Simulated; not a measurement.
# Thickness series of a NiSi2/ZnS/NiSi2 junction, part 3 of 5

How fast does the current through NiSi2/ZnS/NiSi2 fall with each added layer? Both electrodes are NiSi2 fluorite(111); the barrier is ZnS wurtzite(0001) (whole bilayers). In the first transport cell, after relaxation, the nearest pair of electrode and barrier is Si–S at 2.32 Å, along the normal, at the lower face and Si–Zn at 2.48 Å, along the normal, at the upper one. All share a net of side 3.84 Å, which strains the lower electrode by +0.0 % and the barrier by -0.3 %, against typed lattice constants near PBE's. The first steps treat the bulk electrodes alone.

PBE DFT, plane waves, PAW files (the session's first sound run).

So far. Step 3 (Relaxation): The largest force component on a free atom ends at 0.023 eV/Å. The work functions of the outer faces are 5.35 and 4.94 eV.

## Step 4: The open system: T(E)

This step: PBE DFT, plane waves, PAW files; ballistic transmission by layer matching between semi-infinite leads.

System of this step: NiSi2/ZnS/NiSi2. The cell holds 54 atoms: 34 Si, 16 Ni, 2 S and 2 Zn. Its edges and angles: a = 3.840 Å, b = 3.840 Å, c = 73.398 Å, α = 90.0°, β = 90.0°, γ = 120.0°. Regions: left electrode, 25 atoms (17 Si and 8 Ni); barrier, 4 atoms (2 S and 2 Zn); right electrode, 25 atoms (17 Si and 8 Ni). Vacuum lies along c.

The relaxed core is set between ideal electrode layers (this cell holds 4 atomic planes between the electrodes; where that differs from the relaxed slab, whole periods were copied in or cut out without a new relaxation), which the solver continues as semi-infinite leads. A wide energy window on a coarse mesh (12×12) shows where the Fermi level lies against the barrier's bands; the projected density of states shows how far the metals' states reach in.

Input file input.yaml:

```yaml
crystal:
  lattice:
    - [3.84, 0.0, 0.0]
    - [-1.92, 3.3255375505, 0.0]
    - [0.0, 0.0, 73.3984923865]
  atoms:
    - { symbol: Si, position: [0.0, 0.0, 0.0953698063] }
    - { symbol: Si, position: [0.66666667, 0.33333333, 0.1166470453] }
    - { symbol: Ni, position: [0.0, 0.0, 0.1275534633] }
    - { symbol: Si, position: [0.33333333, 0.66666667, 0.1384598814] }
    - { symbol: Si, position: [0.0, 0.0, 0.1597371204] }
    - { symbol: Ni, position: [0.33333333, 0.66666667, 0.1706435384] }
    - { symbol: Si, position: [0.66666667, 0.33333333, 0.1815499565] }
    - { symbol: Si, position: [0.33333333, 0.66666667, 0.2028271955] }
    - { symbol: Ni, position: [0.66666667, 0.33333333, 0.2137336136] }
    - { symbol: Si, position: [0.0, 0.0, 0.2246400316] }
    - { symbol: Si, position: [0.66666667, 0.33333333, 0.2459172706] }
    - { symbol: Ni, position: [0.0, 0.0, 0.2568236887] }
    - { symbol: Si, position: [0.33333333, 0.66666667, 0.2677301067] }
    - { symbol: Si, position: [0.0, 0.0, 0.2890073457] }
    - { symbol: Ni, position: [0.33333333, 0.66666667, 0.2999137638] }
    - { symbol: Si, position: [0.66666667, 0.33333333, 0.3108201818] }
    - { symbol: Si, position: [0.33333333, 0.66666667, 0.3320974208] }
    - { symbol: Ni, position: [0.66666667, 0.33333333, 0.3430038389] }
    - { symbol: Si, position: [0.0, 0.0, 0.3539102569] }
    - { symbol: Si, position: [0.66666667, 0.33333333, 0.3751874959] }
    - { symbol: Ni, position: [0.0, 0.0, 0.386093914] }
    - { symbol: Si, position: [0.33333333, 0.66666667, 0.3970003321] }
    - { symbol: Si, position: [0.0, 0.0, 0.418277571] }
    - { symbol: Ni, position: [0.33333333, 0.66666667, 0.4291839891] }
    - { symbol: Si, position: [0.66666667, 0.33333333, 0.4407308066] }
    - { symbol: S, position: [0.66666667, 0.33333333, 0.4722946396] }
    - { symbol: Zn, position: [0.0, 0.0, 0.4835955674] }
    - { symbol: S, position: [0.0, 0.0, 0.5153620108] }
    - { symbol: Zn, position: [0.66666667, 0.33333333, 0.5269407468] }
    - { symbol: Si, position: [0.66666667, 0.33333333, 0.5606853045] }
    - { symbol: Ni, position: [0.0, 0.0, 0.5708160109] }
    - { symbol: Si, position: [0.33333333, 0.66666667, 0.581722429] }
    - { symbol: Si, position: [0.0, 0.0, 0.6029996679] }
    - { symbol: Ni, position: [0.33333333, 0.66666667, 0.613906086] }
    - { symbol: Si, position: [0.66666667, 0.33333333, 0.6248125041] }
    - { symbol: Si, position: [0.33333333, 0.66666667, 0.6460897431] }
    - { symbol: Ni, position: [0.66666667, 0.33333333, 0.6569961611] }
    - { symbol: Si, position: [0.0, 0.0, 0.6679025792] }
    - { symbol: Si, position: [0.66666667, 0.33333333, 0.6891798182] }
    - { symbol: Ni, position: [0.0, 0.0, 0.7000862362] }
    - { symbol: Si, position: [0.33333333, 0.66666667, 0.7109926543] }
    - { symbol: Si, position: [0.0, 0.0, 0.7322698933] }
    - { symbol: Ni, position: [0.33333333, 0.66666667, 0.7431763113] }
    - { symbol: Si, position: [0.66666667, 0.33333333, 0.7540827294] }
    - { symbol: Si, position: [0.33333333, 0.66666667, 0.7753599684] }
    - { symbol: Ni, position: [0.66666667, 0.33333333, 0.7862663864] }
    - { symbol: Si, position: [0.0, 0.0, 0.7971728045] }
    - { symbol: Si, position: [0.66666667, 0.33333333, 0.8184500435] }
    - { symbol: Ni, position: [0.0, 0.0, 0.8293564616] }
    - { symbol: Si, position: [0.33333333, 0.66666667, 0.8402628796] }
    - { symbol: Si, position: [0.0, 0.0, 0.8615401186] }
    - { symbol: Ni, position: [0.33333333, 0.66666667, 0.8724465367] }
    - { symbol: Si, position: [0.66666667, 0.33333333, 0.8833529547] }
    - { symbol: Si, position: [0.33333333, 0.66666667, 0.9046301937] }
kpoints:
  mp_grid: { grid: [8, 8, 1] }
scf:
  occupations: { method: fermi_dirac, width: 0.1 }
  max_iter: 150
hamiltonian:
  xc: pbe
output:
  transmission:
    kmesh: [12, 12]
    e_range: [-4, 2]
    de: 0.1
    leads: [[10, 13], [40, 43]]
  dos: { projected: true, e_range: [-6, 5], de: 0.05 }
  write_potential: true
  write_density: true
  volumetric_format: npy
  elf: true
```

Started as:

```sh
$ dft run input.yaml --threads 8 --pin off --max-ram 24576MiB --backend cpu --events-out ev --progress --plain --runs-dir out
```

Numbers of over 12 decimals in the logs are rounded to 6 here.

The log of the run:

```text
[...]
Crystal: 54 atoms, lattice volume = 937.303 Å³
Basis set: ecut = 420 eV, 18269 PW (Γ)
Bands: 284, of which v1, the nominal top of the filled ones, is band 230 counted from 1 (229 counted from 0)
Symmetry: 6 space group operations
[...]
k-points: 10 of 64 (time reversal used)
[...]
SCF iter   1: F=—  HF=-123512.516918 eV  |F-HF|=—  |Δ(HF+E_count)|=         —  Δρ=1.55e-2  dr2=1.13e2  ethr=1.77e-3  ⟨swp⟩=9.0  Hψ=14408  notcnv=0  defer=113
[...]
SCF iter  11: F=-123512.025775 eV  HF=-123512.025775 eV  |F-HF|=1.21e-8  |Δ(HF+E_count)|=   1.57e-7  Δρ=1.51e-6  dr2=2.40e-8  ethr=2.17e-11  ⟨swp⟩=18.4  Hψ=12709  notcnv=0
SCF 1 converged in 11 iterations: F = -123512.025775 eV  dr2 = 2.40e-8
[...]
transmission: 114 of 1083 steps passed
transmission: 218 of 1083 steps passed
[...]
transmission: 1083 of 1083 steps passed
WARN: The output density's exchange-correlation potential varies sharply where the density is thin. Do not read a vacuum level from v_tot or v_xc, or from such a field of the output density. On a cell that repeats whose density bears no net charge and no dipole along the vacuum's axis use v_es (v_loc + v_h of the components); under efield.dipole_correction with no amplitude use v_es + v_field, which holds any externa [...]
SCF converged after 11 iterations
Free energy (F): -123512.025775 eV
[...]
Internal energy: -123511.549051 eV  (E = F + TS)
E sigma→0 (E₀):  -123511.787413 eV
Entropy (-TS):   -0.476724 eV (-8.828 meV/atom)
Fermi energy:    8.780202 eV
[...]
--- Band table (eV; the first three rows and the last of 10) ---
  k-point 0: bands = [... 226 lower, 9.8499, 9.9166, 10.0069, 10.0069, 10.0279, 10.0279, 10.0468, 10.1762, ... 50 higher]
  k-point 1: bands = [... 226 lower, 9.4556, 9.5260, 9.5540, 9.5796, 9.6096, 9.6592, 9.6725, 9.7220, ... 50 higher]
  k-point 2: bands = [... 226 lower, 8.5819, 8.5849, 8.7126, 8.7386, 8.8684, 8.8960, 8.9142, 8.9949, ... 50 higher]
  k-point 9: bands = [... 226 lower, 7.4651, 7.4682, 7.5968, 7.7720, 8.0968, 8.1925, 8.1941, 9.1646, ... 50 higher]
--- Transmission ---
  basis      : 109 plane waves across, 57 finite elements along
  points     : 19, standing for a mesh of 12 x 12
  energies   : 61 from -4.000000 to 2.000000 eV about the Fermi level, 0.100000 eV apart; the leads are filled to 0.000000 eV, and channels, transmission and decay are at 0.000000 eV
  crystal 0  : Si2Ni1, at the sites [10, 13], period 3.1627 Å, over 25.30 Å; its Hamiltonian steps by up to 9.6 meV
    offset         : up to 0.0000 Å between an atom of the period and one for which it stands
    channels       : 1.159722e0 a spin
    conductance    : none, the energies end too early or step too widely for 300 K: set another output.transmission.e_range or a lower de, or, where they end at an eighth of basis.ecutwfc, a higher one
    slowest decay  : 0.0809 /Å at (0.2500, 0.1667)
[...]
channels       : 1.159722e0 a spin
[...]
slowest decay  : 0.0797 /Å at (0.2500, 0.1667)
  junction   : crystal 0 to crystal 1, 20.43 to 52.97 Å
    transmission   : 2.491918e-2 a spin
[...]
```

The job ended after 3.7 min (8 threads of Arm Neoverse V1, shared host; peak memory 9.9 GiB).

This step gave:

| Quantity | Value |
| --- | --- |
| free energy | -123512.0258 eV |
| Fermi energy | 8.780 eV |
| level to which the leads are filled | 0 eV from the Fermi level |
| transmission at the Fermi level (a spin, zone mean) | 0.02492 |
| channels of the lower lead | 1.160 |
| channels of the upper lead | 1.160 |
| potential step in the lower lead | 9.6 meV |
| potential step in the upper lead | 10.1 meV |

One spin. The transmission, zone mean by energy, zero at the Fermi level:

| energy (eV) | transmission, zone mean |
| --- | --- |
| -4.00 | 0.120 |
| -3.80 | 0.0874 |
| -3.70 | 0.0993 |
| -3.50 | 0.294 |
| -3.40 | 0.164 |
| -3.20 | 0.192 |
| -3.00 | 0.129 |
| -2.90 | 0.263 |
| -2.70 | 0.233 |
| -2.50 | 0.210 |
| -2.40 | 0.161 |
| -2.20 | 0.122 |
| -2.10 | 0.197 |
| -1.90 | 0.119 |
| -1.70 | 0.118 |
| -1.60 | 0.106 |
| -1.40 | 0.210 |
| -1.20 | 0.0529 |
| -1.10 | 0.0512 |
| -0.90 | 0.0337 |
| -0.80 | 0.0323 |
| -0.60 | 0.0287 |
| -0.40 | 0.0138 |
| -0.30 | 0.0115 |
| -0.10 | 0.0281 |
| 0.00 | 0.0249 |
| 0.10 | 0.0270 |
| 0.20 | 0.0404 |
| 0.40 | 0.0343 |
| 0.50 | 0.0407 |
| 0.70 | 0.0432 |
| 0.90 | 0.0339 |
| 1.00 | 0.0429 |
| 1.20 | 0.0579 |
| 1.40 | 0.129 |
| 1.50 | 0.110 |
| 1.70 | 0.0507 |
| 1.80 | 0.0485 |
| 2.00 | 0.0533 |

One spin. The open channels, zone mean by energy, zero at the Fermi level:

| energy (eV) | lower lead | upper lead |
| --- | --- | --- |
| -4.00 | 1.52 | 1.52 |
| -3.70 | 1.06 | 1.06 |
| -3.40 | 1.66 | 1.66 |
| -3.10 | 1.57 | 1.49 |
| -2.90 | 1.34 | 1.34 |
| -2.60 | 1.67 | 1.67 |
| -2.30 | 1.80 | 1.80 |
| -2.00 | 1.88 | 1.80 |
| -1.70 | 1.84 | 1.84 |
| -1.40 | 1.49 | 1.49 |
| -1.10 | 1.19 | 1.15 |
| -0.90 | 1.02 | 1.02 |
| -0.60 | 0.854 | 0.854 |
| -0.30 | 0.701 | 0.701 |
| 0.00 | 1.16 | 1.16 |
| 0.30 | 1.41 | 1.41 |
| 0.60 | 1.63 | 1.63 |
| 0.90 | 1.92 | 1.92 |
| 1.10 | 2.13 | 2.13 |
| 1.40 | 1.55 | 1.55 |
| 1.70 | 0.688 | 0.688 |
| 2.00 | 1.33 | 1.41 |

Transmission over k1 and k2. At 0.0000 eV from the Fermi level; zeros and values more than six decades under the largest are shown at that floor.

log10 of the mean of each cell; the least values stand at a floor. Values, 12 rows by 12 columns:
```
-2.9 -3.7 -1.2 -6.8 -6.8 -1.2 -3.7 -2.9 -3.9 -6.8 -6.8 -3.9
-5.0 -1.2 -1.5 -1.9 -3.4 -1.9 -1.5 -1.2 -5.0 -6.8 -6.8 -6.8
-6.8 -6.8 -1.9 -1.3 -1.7 -1.7 -1.3 -1.9 -6.8 -6.8 -6.8 -6.8
-5.0 -6.8 -3.4 -1.7 -0.8 -2.5 -0.8 -1.7 -3.4 -6.8 -5.0 -3.9
-2.9 -1.2 -1.9 -1.7 -2.5 -0.9 -0.9 -2.5 -1.7 -1.9 -1.2 -2.9
-2.6 -3.7 -1.5 -1.3 -0.8 -0.9 -4.3 -0.9 -0.8 -1.3 -1.5 -3.7
-2.9 -2.9 -1.2 -1.9 -1.7 -2.5 -0.9 -0.9 -2.5 -1.7 -1.9 -1.2
-5.0 -3.9 -5.0 -6.8 -3.4 -1.7 -0.8 -2.5 -0.8 -1.7 -3.4 -6.8
-6.8 -6.8 -6.8 -6.8 -6.8 -1.9 -1.3 -1.7 -1.7 -1.3 -1.9 -6.8
-5.0 -6.8 -6.8 -6.8 -5.0 -1.2 -1.5 -1.9 -3.4 -1.9 -1.5 -1.2
-2.9 -3.9 -6.8 -6.8 -3.9 -2.9 -3.7 -1.2 -6.8 -6.8 -1.2 -3.7
-2.6 -2.9 -5.0 -6.8 -5.0 -2.9 -2.6 -2.9 -5.0 -6.8 -5.0 -2.9
```
Columns: k1 (b1) from -0.5 to 0.417; rows upwards: k2 (b2) from -0.5 to 0.417.

Open channels of the lower lead over k1 and k2. At 0.0000 eV from the Fermi level.

Ten even steps from '0' (0.00) to '9' (3.00):
```
333003333003
333636333000
006966960000
303693963033
336636636633
333996669933
333663663663
333036939630
000006966960
300033363633
330033330033
333033333033
```
Columns: k1 (b1) from -0.5 to 0.417; rows upwards: k2 (b2) from -0.5 to 0.417.

Projected DOS an atom over height of the atomic layer and energy from the Fermi level. Layers: Si Si Ni Si Si Ni Si Si Ni Si Si Ni Si Si Ni Si Si Ni Si Si Ni Si Si Ni Si S Zn S Zn Si Ni Si Si Ni Si Si Ni Si Si Ni Si Si Ni Si Si Ni Si Si Ni Si Si Ni Si Si; projections on atoms miss part of the total, and the computed bands can run out at the top of the range; a column is the mean of 4 neighbouring layers, the last of those left over.

Ten even steps from '0' (0.09 states/eV) to '9' (2.90 states/eV), each cell a mean:
```
00000000000000
00000000000001
10000000000001
11011111101101
11111111101111
11111000111111
10000000000001
11011000101111
01111000111100
00000000000001
00000000000000
00000100000000
11000101000012
21111202111122
21211413121121
22422724242241
45955622495590
22322221242240
22322312232230
23433211343340
01211110121110
00000010000000
```
Columns: height of the atomic layer (Å) from 8.77 to 65.6 (not evenly spaced); rows upwards: energy from the Fermi level (eV) from -6 to 5.

Electrostatic potential energy in the ca plane at fractional y = 0.000, with atoms of Si and Ni and Zn and S within 0.2 Å of it. With pseudopotentials it is smooth inside the atoms' cores, unlike the true potential.

Ten even steps from '0' (-47 eV) to '9' (12 eV), each cell a mean:
```
99974224785333699999960004883002799999998400
99986446898545899999985347987446899999998743
99999889999989999999998889998888999999999888
99999999999999999999999999999999988999989999
99999999999999999999988998899999888898888899
99999999999999999999989998899999888899888999
99999999999999999999999999999999999999999999
99998668999777999999998678998767899999999876
99985335887333799999972016885114799999998521
99973113785343599999950003872001699999997300
```
Columns run along c (16.0 Å, from fractional 0.46 to 0.67 of the cell; values clipped at the 3rd and 97th percentile), rows up along a (3.8 Å). Atoms in or near the plane, at fractional coordinates: Zn at (0.48, 0.00), S at (0.52, 0.00), Ni at (0.57, 0.00), Si at (0.60, 0.00), Si at (0.67, 0.00).

ELF in the ca plane at fractional y = 0.000, with atoms of Si and Ni and Zn and S within 0.2 Å of it. It is the smooth field of the valence electrons, not physical close to the nuclei.

Values, 6 rows by 16 columns, each cell a mean:
```
0.42 0.58 0.30 0.31 0.55 0.40 0.40 0.08 0.06 0.13 0.08 0.61 0.57 0.64 0.08 0.21
0.59 0.49 0.36 0.35 0.48 0.60 0.50 0.34 0.18 0.36 0.18 0.39 0.72 0.40 0.15 0.40
0.31 0.33 0.54 0.55 0.35 0.31 0.49 0.59 0.35 0.69 0.26 0.07 0.20 0.17 0.31 0.52
0.38 0.36 0.52 0.53 0.38 0.38 0.49 0.54 0.31 0.63 0.24 0.13 0.33 0.20 0.27 0.51
0.61 0.54 0.29 0.28 0.51 0.62 0.49 0.24 0.13 0.25 0.16 0.49 0.80 0.51 0.12 0.33
0.36 0.58 0.34 0.37 0.55 0.34 0.35 0.05 0.06 0.11 0.05 0.63 0.38 0.64 0.07 0.19
```
Columns run along c (16.0 Å, from fractional 0.35 to 0.57 of the cell), rows up along a (3.8 Å). Atoms in or near the plane, at fractional coordinates: Si at (0.35, 0.00), Ni at (0.39, 0.00), Si at (0.42, 0.00), Zn at (0.48, 0.00), S at (0.52, 0.00).

Valence density in the ca plane at fractional y = 0.000, with atoms of Si and Ni and Zn and S within 0.2 Å of it. It is the smooth field of the valence electrons, not physical close to the nuclei.

Ten steps, logarithmic in the rise over the least value, from '0' (0 e/Å³) to '9' (38 e/Å³), each cell a mean:
```
00000000268521222221000001588521110010000000
00000000123211122221000001244211111111000000
10000000111000011110000000111110011111000000
11000000110000000000000000111100000111110011
11100001110000000000000000111100000111111111
11100001110000000000000000111100000111111111
11000000110000001110000000111110001111100001
00000000111100112211000000122111111111000000
00000000245411222221000001366411111110000000
00000000379721221121000002699621100010000000
```
Columns run along c (16.0 Å, from fractional 0.43 to 0.65 of the cell), rows up along a (3.8 Å). Atoms in or near the plane, at fractional coordinates: Zn at (0.48, 0.00), S at (0.52, 0.00), Ni at (0.57, 0.00), Si at (0.60, 0.00).

At the Fermi level the transmission is 0.025, as a zone mean for one spin on this coarse mesh. At the Fermi level the layers of this cell's barrier hold from 0.011 to 0.070 states an eV and atom. In the worse lead the potential repeats within 10 meV, which the program lets pass.

(Continued in part 4 of 5.)

[Logs are printed without paths, hosts, clocks, repeated set-up lines and the standing remarks that a program may print on its own settings, such as how far it seeks lower states.]

[Hosts, paths, dates, database ids (printed as entryN), source tags and the programs' standing remarks are cut or masked in the printed files.]
